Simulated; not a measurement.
## Energy ranking of SnPb₂O₃ structures

Level of theory: DFT PBE, scalar-relativistic, plane waves, PAW. Settings: cutoff 420 eV, Γ-centred meshes spaced at most about 0.3 Å⁻¹ (2π included), Gaussian smearing. No spin polarisation.

The zero of energy is the elements' standard structures at the same level (O₂ as a molecule); no fitted shifts are applied. The references include grey tin.

These are static total energies at zero pressure. Only the structures computed here compete, so a lower one can exist. No dispersion correction is applied, so the spacing and binding between layers, chains or molecules are poorly described (P4mm, P4/nmm at 21.7 Å³/atom), and this can change margins and order among such cells. Spin–orbit coupling, which can matter for Pb, is left out. Kohn–Sham gaps at this level usually fall short of measured ones. The missing spin–orbit coupling can work the other way here.

Invented guesses were relaxed alike, and ends that match in structure were merged. ΔE counts from the first row. Coordination counts O atoms around Pb and Sn (those within 1.25 times the shortest such distance or 1.15 times the sum of covalent radii). The ends were matched against large subsets of the Crystallography Open Database and the Materials Project, so a missing match doesn't prove that a structure is unreported.

```
#                    reached from  type and space group  atoms  Å³/atom  coordination  ΔE (meV/atom)  gap on mesh (eV)  in databases
1  Pb/Sn ordered on a cell of PbO         P4mm (No. 99)     12     21.3    Sn 4, Pb 4              0              1.26      no match
2  Pb/Sn ordered on a cell of PbO      P4/nmm (No. 129)     12     21.7    Sn 4, Pb 4              7              1.22      no match
3  Pb/Sn ordered on a cell of SnO      P4/nmm (No. 129)     12     21.7    Sn 4, Pb 4              9              1.13      no match
```

The lowest: Space group P4mm (No. 99), tetragonal, a = 3.984 Å, c = 16.131 Å. Sn on its first site has 4 O at 2.26 Å; Sn on its second site is surrounded by 4 O at 2.26 Å; Pb on its first site has 4 O at 2.32 Å; Pb on its second site has 4 O at 2.36 Å; O on its first site is surrounded by 2 Sn at 2.26 Å, 2 Pb at 2.36 Å and 4 O at 2.82 Å; 4 more sites not described. Its energy over the elements is −1.150 eV/atom. A negative formation energy is needed for stability but isn't enough: competing phases decide. An observed structure of this formula, if there is one, may be missing.

```xyz
12
Lattice="3.9837 0.0000 0.0000 0.0000 3.9837 0.0000 0.0000 0.0000 16.1308" Properties=species:S:1:pos:R:3 pbc="T T T"
Sn    1.9918    1.9918    1.1960
Sn    1.9918    1.9918    6.4840
Pb    1.9918    1.9918   11.8966
Pb    0.0000    0.0000    4.1471
Pb    0.0000    0.0000    9.4604
Pb    0.0000    0.0000   14.9892
O     1.9918    0.0000    0.1187
O     1.9918    0.0000    5.4079
O     1.9918    0.0000   10.7138
O     0.0000    1.9918    0.1187
O     0.0000    1.9918    5.4079
O     0.0000    1.9918   10.7138
```

The second: Space group P4/nmm (No. 129), tetragonal, a = 3.985 Å, c = 16.391 Å. Sn has 4 O at 2.28 Å; Pb on its first site has 4 O at 2.34 Å; Pb on its second site has 4 O at 2.33 Å; O on a site of symmetry 2mm has 2 Sn at 2.28 Å, 2 Pb at 2.34 Å and 4 O at 2.82 Å; 1 more site not described. Counting O atoms around Pb and Sn, the first and the second both have Sn 4, Pb 4. Shaken at random and relaxed again, row 2 came back. Shaken at random and relaxed again, row 3 came back. Cells without such a test can be saddle points. Some structure types and database cells were kept out of the candidates from the start, so a known form may be missing.
